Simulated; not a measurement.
Level of theory: DFT PBE, scalar-relativistic, plane waves, PAW. Settings: cutoff 420 eV, Γ-centred meshes spaced at most about 0.3 Å⁻¹, and about 0.25 Å⁻¹ or finer for metals (2π included), Gaussian smearing. No spin polarisation.

These are static total energies at zero pressure.

Two relaxed structures of SrLi6:

A.

```
CELL_PARAMETERS angstrom
6.14227 0.00000 0.00000
0.00000 6.14227 0.00000
0.00000 0.00000 6.14227
ATOMIC_POSITIONS crystal
Li 0.69406 0.00000 0.00000
Li 0.30594 0.00000 0.00000
Li 0.00000 0.00000 0.69406
Li 0.00000 0.00000 0.30594
Li 0.00000 0.30594 0.00000
Li 0.00000 0.69406 0.00000
Sr 0.50000 0.50000 0.50000
```

B.

```
CELL_PARAMETERS angstrom
8.49197 0.00000 0.00000
-4.24599 7.35426 0.00000
0.00000 0.00000 3.32825
ATOMIC_POSITIONS crystal
Li 0.21543 0.43085 0.00000
Li 0.56915 0.78457 0.00000
Li 0.21543 0.78457 0.00000
Li 0.78457 0.56915 0.00000
Li 0.43085 0.21543 0.00000
Li 0.78457 0.21543 0.00000
Sr 0.00000 0.00000 0.50000
```

Question: Which is lower in energy, and by how much?

Answer: B is lower, by 173 meV/atom. A has space group Pm-3m (No. 221), 33.1 Å³/atom and no gap on its mesh; B has space group P6/mmm (No. 191), 29.7 Å³/atom and no gap. Counting all near atoms (those within 1.25 times the shortest distance at each site; a plus sign parts nearer from farther groups), A has Sr 24, Li 1+4 and B has Sr 14, Li 8. The denser one is the lower, and pressure would at first widen the difference. Even the lower one lies +0.23 eV/atom against the reference forms of the elements (uncorrected), so neither is stable at this level. Both come from invented guesses. The lowest form computed isn't among them: it has space group P-3m1 (No. 164), 27.0 Å³/atom and lies 97 meV/atom below the best shown.

Cells relaxed within their symmetry can be saddle points. Some structure types and database cells were kept out of the candidates from the start, so a known form may be missing.
